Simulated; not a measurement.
An input:

```yaml
crystal:
  lattice:
    - [6.2068083126, 0.0, 0.0]
    - [0.0, 6.2068083126, 0.0]
    - [0.0, 0.0, 6.2068083126]
  atoms:
    - { symbol: Pb, position: [1.0, 0.0, 0.0] }
    - { symbol: Pb, position: [0.5, 0.5, 0.5] }
    - { symbol: Pb, position: [0.25, 1.0, 0.5] }
    - { symbol: Pb, position: [0.75, 1.0, 0.5] }
    - { symbol: Pb, position: [0.5, 0.25, 1.0] }
    - { symbol: Pb, position: [0.5, 0.75, 1.0] }
    - { symbol: Pb, position: [0.0, 0.5, 0.25] }
    - { symbol: Pb, position: [0.0, 0.5, 0.75] }
hamiltonian:
  xc: lda
  pseudopotentials:
    kind: paw
    paw:
      Pb: "pseudopotentials/Pb.paw"
basis:
  ecutwfc: 420
  fft_grid_basis: typed
kpoints:
  mp_grid: { grid: [6, 6, 6], shift: [0, 0, 0] }
magnetization:
  spin_polarized: false
scf:
  occupations: { method: fermi_dirac, width: 0.1 }
```

and its output:

```
Warning: the record states the generating functional pbe (its physics header spells it `PBE`), which answers neither for hamiltonian.xc's functional nor for the lda family's — results may be inconsistent (PPs are generated against a specific XC)
Engine: dft, x86_64-unknown-linux-gnu
Pseudopotentials: kind: paw
Pseudopotential: Pb, paw, valence charge 14, recommended cutoff 420 eV (normal) 
Functional definition: SPW92
  exchange = slater_x
  correlation = pw_c
Crystal: 8 atoms, lattice volume = 239.114 Å³
Basis set: ecut = 420 eV, 4697 PW (Γ)
Bands: 64, of which v1, the nominal top of the filled ones, is band 56 counted from 1 (55 counted from 0)
Symmetry: 48 space group operations
Space group: Pm-3n (ITA 223), of the structure as read, at distance tolerance 6.2e-5 Å
k-points: 20 of 216
Non-local potential: Pb, projectors of the file, l = 0: 2, l = 1: 2, l = 2: 2, l = 3: 2
PAW form: soft (Blöchl's): semilocal exchange-correlation on the pseudo side does not see the compensation charge
PAW frozen core: Pb, regenerated for the run's functional, and the local potential with it (the file was generated under x = pbe(κ = 0.804, μ = 0.2195149727645171), c = pbe(β = 0.06672455060314922))
PAW one-centre angular grid: Pb, 590 points (default); XC on 64 Gauss nodes
Initial density: superposition of atomic densities (neutral atoms: chi_scale 0, normalization atom), corrected by the library's trained network
Initial wavefunctions: pseudopotential atomic-orbital guess
Functional: x = slater, c = lda
SCF iter   1: F=—  HF=-92818.314909 eV  |F-HF|=—  |Δ(HF+E_count)|=         —  Δρ=5.20e-3  dr2=3.76e-2  ethr=1.77e-3  ⟨swp⟩=6.8  Hψ=5013  notcnv=0
SCF iter   2: F=—  HF=-92818.312112 eV  |F-HF|=—  |Δ(HF+E_count)|=   2.80e-3  Δρ=2.70e-3  dr2=1.09e-2  ethr=3.36e-5  ⟨swp⟩=2.5  Hψ=2577  notcnv=0
SCF iter   3: F=—  HF=-92818.308556 eV  |F-HF|=—  |Δ(HF+E_count)|=   3.56e-3  Δρ=2.91e-4  dr2=4.00e-4  ethr=9.73e-6  ⟨swp⟩=2.0  Hψ=2152  notcnv=0
SCF iter   4: F=—  HF=-92818.308535 eV  |F-HF|=—  |Δ(HF+E_count)|=   2.12e-5  Δρ=8.89e-5  dr2=2.84e-5  ethr=3.57e-7  ⟨swp⟩=2.0  Hψ=1604  notcnv=0
SCF iter   5: F=—  HF=-92818.308462 eV  |F-HF|=—  |Δ(HF+E_count)|=   7.22e-5  Δρ=1.91e-5  dr2=1.52e-6  ethr=2.54e-8  ⟨swp⟩=2.0  Hψ=1560  notcnv=0
SCF iter   6: F=-92818.308462 eV  HF=-92818.308462 eV  |F-HF|=2.11e-8  |Δ(HF+E_count)|=   1.73e-7  Δρ=5.18e-6  dr2=8.30e-8  ethr=8.93e-11  ⟨swp⟩=1.9  Hψ=4334  notcnv=0
SCF 1 converged in 6 iterations: F = -92818.308462 eV  dr2 = 8.30e-8
SCF converged after 6 iterations
Free energy (F): -92818.308462 eV
Harris-Foulkes:  -92818.308462 eV  (|F-HF|=2.11e-8)
Internal energy: -92818.149447 eV  (E = F + TS)
E sigma→0 (E₀):  -92818.228954 eV
Entropy (-TS):   -0.159015 eV (-19.877 meV/atom)
Fermi energy:    10.826466 eV
--- Per-component energies (eV) ---
  E_band       = -306.804414
  E_kinetic    = 2320.696559
  E_local      = -8124.691143  (includes V_loc(G=0)·N_el)
  E_nonlocal   = 2829.147202
  E_hartree    = 3215.889283
  E_xc         = -1756.259564
  E_vxc        = -1072.172212  (∫ρ·V_xc dr)
  E_paw        = -80819.391546  (= ΣΔE_a)
  E_vpaw       = -2691.568859  (= ΣTr[D̂ρ^β])
  E_aug_tail   = 0.000339  (compensation charges beyond the density's cutoff)
  E_ewald      = -10482.918869
  E_core_change = -0.621709  (= ΣΔE_core)
  E_smearing   = -0.159015  (= −TS)
  E_closure    = 0.000000  (closes the sum)
  Σ components = -92818.308462   (vs F -92818.308462, Δ=0.00e0)
```

Cost: the run behind this (8 atoms in its input) took 14 s on 2 threads (processor not recorded). The program was a development build.
